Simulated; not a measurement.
Input

```yaml
crystal:
  lattice:
    - [0.0, 1.94726953, 1.94726953]
    - [1.94726953, 0.0, 1.94726953]
    - [1.94726953, 1.94726953, 0.0]
  atoms:
    - { symbol: P, position: [0.0, 0.0, 0.0] }
hamiltonian:
  xc: rpbe
  pseudopotentials:
    kind: paw
    paw:
      P: "pseudopotentials/P.paw"
basis:
  ecutwfc: 420
  fft_grid_basis: typed
kpoints:
  mp_grid: { grid: [23, 23, 23], shift: [0, 0, 0] }
magnetization:
  spin_polarized: false
scf:
  occupations: { method: fermi_dirac, width: 0.1 }
```

and its output:

```
Engine: dft, x86_64-unknown-linux-gnu
Pseudopotentials: kind: paw
Pseudopotential: P, paw, valence charge 5, recommended cutoff 420 eV (normal) 
Functional definition: RPBE
  parameter kappa = 0.804
  parameter beta = 0.06672455060314922
  exchange = rpbe_x(kappa = kappa, mu = beta*pi^2/3)
  correlation = pbe_c(beta = beta)
Crystal: 1 atoms, lattice volume = 14.768 Å³
Basis set: ecut = 420 eV, 283 PW (Γ)
Bands: 7, of which v1, the nominal top of the filled ones, is band 3 counted from 1 (2 counted from 0)
Symmetry: 48 space group operations
Space group: Fm-3m (ITA 225), of the structure as read, at distance tolerance 2.5e-5 Å
k-points: 364 of 12167
Non-local potential: P, projectors of the file, l = 0: 2, l = 1: 2, l = 2: 2
PAW form: soft (Blöchl's): semilocal exchange-correlation on the pseudo side does not see the compensation charge
PAW frozen core: P, regenerated for the run's functional, and the local potential with it (the file was generated under x = pbe(κ = 0.804, μ = 0.2195149727645171), c = pbe(β = 0.06672455060314922))
PAW one-centre angular grid: P, 110 points (default); XC on 64 Gauss nodes
Initial density: superposition of atomic densities (neutral atoms: chi_scale 0, normalization atom), corrected by the library's trained network
Initial wavefunctions: pseudopotential atomic-orbital guess
Functional: x = rpbe, c = pbe(β = 0.06672455060314922)
SCF iter   1: F=—  HF=-758.018137 eV  |F-HF|=—  |Δ(HF+E_count)|=         —  Δρ=3.29e-3  dr2=1.57e-3  ethr=1.77e-3  ⟨swp⟩=6.1  Hψ=24411  notcnv=0
SCF iter   2: F=—  HF=-758.017675 eV  |F-HF|=—  |Δ(HF+E_count)|=   4.61e-4  Δρ=1.46e-3  dr2=3.02e-4  ethr=3.13e-5  ⟨swp⟩=1.5  Hψ=5739  notcnv=0
SCF iter   3: F=—  HF=-758.017613 eV  |F-HF|=—  |Δ(HF+E_count)|=   6.23e-5  Δρ=1.66e-4  dr2=3.36e-6  ethr=6.04e-6  ⟨swp⟩=2.2  Hψ=3342  notcnv=0
SCF iter   4: F=—  HF=-758.017613 eV  |F-HF|=—  |Δ(HF+E_count)|=   5.41e-7  Δρ=6.95e-5  dr2=7.33e-7  ethr=6.72e-8  ⟨swp⟩=2.0  Hψ=3328  notcnv=0
iter 5 did not close the SCF: its close was put off for the readings that it lacked (scf_convergence_deferred on its scf_iter line)
SCF iter   5: F=-758.017612 eV  HF=-758.017612 eV  |F-HF|=4.39e-8  |Δ(HF+E_count)|=   2.60e-7  Δρ=2.33e-5  dr2=8.25e-8  ethr=1.47e-8  ⟨swp⟩=2.0  Hψ=3242  notcnv=0
SCF iter   6: F=-758.017612 eV  HF=-758.017612 eV  |F-HF|=1.01e-9  |Δ(HF+E_count)|=   3.27e-8  Δρ=3.54e-6  dr2=1.90e-9  ethr=1.65e-9  ⟨swp⟩=1.0  Hψ=6950  notcnv=0
SCF 1 converged in 6 iterations: F = -758.017612 eV  dr2 = 1.90e-9
SCF converged after 6 iterations
Free energy (F): -758.017612 eV
Harris-Foulkes:  -758.017612 eV  (|F-HF|=1.01e-9)
Internal energy: -758.000776 eV  (E = F + TS)
E sigma→0 (E₀):  -758.009194 eV
Entropy (-TS):   -0.016837 eV (-16.837 meV/atom)
Fermi energy:    11.008687 eV
--- Per-component energies (eV) ---
  E_band       = 22.996213
  E_kinetic    = 68.753142
  E_local      = -17.420728  (includes V_loc(G=0)·N_el)
  E_nonlocal   = 32.825225
  E_hartree    = 3.012634
  E_xc         = -60.974161
  E_vxc        = -60.175640  (∫ρ·V_xc dr)
  E_paw        = -572.265821  (= ΣΔE_a)
  E_vpaw       = -7.011194  (= ΣTr[D̂ρ^β])
  E_aug_tail   = 0.000003  (compensation charges beyond the density's cutoff)
  E_ewald      = -211.900521
  E_core_change = -0.030550  (= ΣΔE_core)
  E_smearing   = -0.016837  (= −TS)
  E_closure    = 0.000000  (closes the sum)
  Σ components = -758.017612   (vs F -758.017612, Δ=0.00e0)
```

Cost: the run behind this took 1.6 s of wall time on 2 threads (processor not recorded). The program was a development build.
